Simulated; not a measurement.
Below is a relaxed structure of BiSe2. The cell was found from a structure generator's guess, not taken from experiment.

Level of theory: DFT PBE, scalar-relativistic, plane waves, PAW. Cutoff 420 eV, Γ-centred mesh, Gaussian smearing, no spin polarisation.

```cif
data_structure
_symmetry_space_group_name_H-M 'P 1'
_symmetry_Int_Tables_number 1
_cell_length_a 4.8615
_cell_length_b 4.8615
_cell_length_c 3.6679
_cell_angle_alpha 90.000
_cell_angle_beta 90.000
_cell_angle_gamma 120.000
_cell_volume 75.07
loop_
_atom_site_label
_atom_site_type_symbol
_atom_site_fract_x
_atom_site_fract_y
_atom_site_fract_z
_atom_site_occupancy
Bi1 Bi 0.00000 0.00000 0.50000 1
Se1 Se 0.33333 0.66667 0.00000 1
Se2 Se 0.66667 0.33333 0.00000 1
```

Formation energies are uncorrected and refer to the elements' standard structures at the same level.

**Question.** What space group does it have?

**Answer.** P6/mmm (No. 191). Conventional cell: a = 4.861 Å, c = 3.668 Å. Bi has 12 Se at 3.35 Å and 2 Bi at 3.67 Å; around Se lie 3 Se at 2.81 Å, 6 Bi at 3.35 Å and 2 Se at 3.67 Å.

**Question.** How far does it lie from the elements in energy?

**Answer.** +0.25 eV/atom. It can't be a ground state, since the elements alone are lower.

**Question.** Is it a metal?

**Answer.** Yes, bands cross the Fermi level on the 12×12×12 mesh.

The last run used a 12×12×12 mesh for its 3-atom cell and Gaussian smearing of 0.10 eV. Spin–orbit coupling, which can matter for Bi, is left out. An odd number of electrons in the primitive cell allows no gap without spin; a larger cell or a magnetic state could open one. The reference form of Se is held partly by dispersion forces, which this level lacks. A structure relaxed within its symmetry needn't be a true minimum. Another cell of BiSe2 relaxed alike, in P4/mmm, lies 194 meV/atom lower, so this cell isn't the stable form at this level.

Wall time of the runs with 3 atoms in the input, where recorded: PBE single point, 5.3 s; PBE cell relaxation (5 runs), 11 to 90 s each. They ran on one thread of Intel Xeon at 2.7 GHz. Launch command: `dft run input.yaml --threads 1 --pin off --max-ram 2560MiB --backend cpu --events-out ev --progress --plain --runs-dir out`. Each time covers all that its run computed. The hosts were shared, and the program was a development build.
